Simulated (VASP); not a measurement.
# LiH: RPA energy, by functional

LiH, Fm-3m (no. 225), 2 atoms in the cell.

| Functional | RPA correlation energy, extrapolated (eV) | RPA correlation energy without the interpolated long-wave part (eV) | Correlation energy at the largest cutoff (eV) | Total energy with exact exchange and no correlation (eV) | Total energy in the RPA (eV) | Time (s) |
|---|---|---|---|---|---|---|
| PBE | -3.734 | -3.662 | -3.311 | -11.266 | -15.000 | 16 |
| PBEsol | -3.762 | -3.687 | -3.339 | -11.224 | -14.986 | 13 |
| r2SCAN | -3.565 | -3.500 | -3.153 | -11.346 | -14.911 | 23 |
| HSE06 | -3.484 | -3.420 | -3.079 | -11.327 | -14.810 | 30 |
| PBE0 | -3.410 | -3.348 | -3.007 | -11.324 | -14.734 | 21 |
| HF | -2.719 | -2.681 | -2.363 | -11.423 | -14.142 | 21 |

Limits: The cell's absolute correlation energy isn't converged; only differences at like settings carry meaning.

## Input of the first row

INCAR.step1:
```
SYSTEM = LiH
ALGO     = Normal         ! electronic algorithm
EDIFF    = 1E-8           ! SCF threshold, eV
ENCUT    = 450            ! plane-wave cutoff, eV
GGA      = PE             ! functional
ISMEAR   = 0              ! smearing method
LASPH    = .True.         ! aspherical terms in the spheres
LCHARG   = .False.        ! write CHGCAR
LREAL    = .False.        ! projectors in reciprocal space
LWAVE    = .True.         ! write WAVECAR
PREC     = Accurate       ! precision mode
SIGMA    = 0.05           ! smearing width, eV
```

INCAR.step2, as INCAR.step1 but for:
```
- ALGO = Normal
- LWAVE = .True.
+ AEXX = 1.0
+ AGGAC = 0.0
+ ALDAC = 0.0
+ ALGO = Eigenval
+ HFRCUT = -1
+ LHFCALC = .True.
+ LWAVE = .False.
+ NELM = 1
+ PRECFOCK = Fast
```

INCAR.step3:
```
SYSTEM = LiH
ALGO     = Exact          ! electronic algorithm
EDIFF    = 1E-8           ! SCF threshold, eV
ENCUT    = 450            ! plane-wave cutoff, eV
GGA      = PE             ! functional
ISMEAR   = 0              ! smearing method
LASPH    = .True.         ! aspherical terms in the spheres
LCHARG   = .False.        ! write CHGCAR
LREAL    = .False.        ! projectors in reciprocal space
LWAVE    = .True.         ! write WAVECAR
NBANDS   = 375            ! bands
NELM     = 1              ! most SCF steps
PREC     = Accurate       ! precision mode
SIGMA    = 0.05           ! smearing width, eV
```

INCAR.step4, as INCAR.step3 but for:
```
- ALGO = Exact
- LWAVE = .True.
- NBANDS = 375
- NELM = 1
+ ALGO = ACFDT
+ ESF_SPLINES = .True.
+ LWAVE = .False.
+ NBANDS = 376
+ NOMEGA = 12
+ PRECFOCK = Fast
```

KPOINTS:
```
k-points
0
Gamma
  3 3 3
```

POSCAR:
```
LiH
1.0
    0.0000000000      2.0367500000      2.0367500000
    2.0367500000      0.0000000000      2.0367500000
    2.0367500000      2.0367500000      0.0000000000
Li H
1 1
Direct
    0.0000000000      0.0000000000      0.0000000000
    0.5000000000      0.5000000000      0.5000000000
```

Commands (each step's output is kept before the next begins):
```
cat potpaw_PBE.64/Li_sv_GW/POTCAR potpaw_PBE.64/H_GW/POTCAR > POTCAR
cp INCAR.step1 INCAR
mpirun -np 4 vasp_std > vasp.out
cp INCAR.step2 INCAR
mpirun -np 4 vasp_std > vasp.out
cp INCAR.step3 INCAR
mpirun -np 4 vasp_std > vasp.out
cp INCAR.step4 INCAR
mpirun -np 4 vasp_std > vasp.out
```

Changes of row 3 against the first:
```
(steps 1 and 3)
- GGA = PE
+ METAGGA = R2SCAN
+ LMIXTAU = True
```

VASP 6.6.1 took 16 s on 4 cores (Intel Xeon Platinum 8175M @ 2.50GHz (Skylake/Cascade Lake)), a shared host.
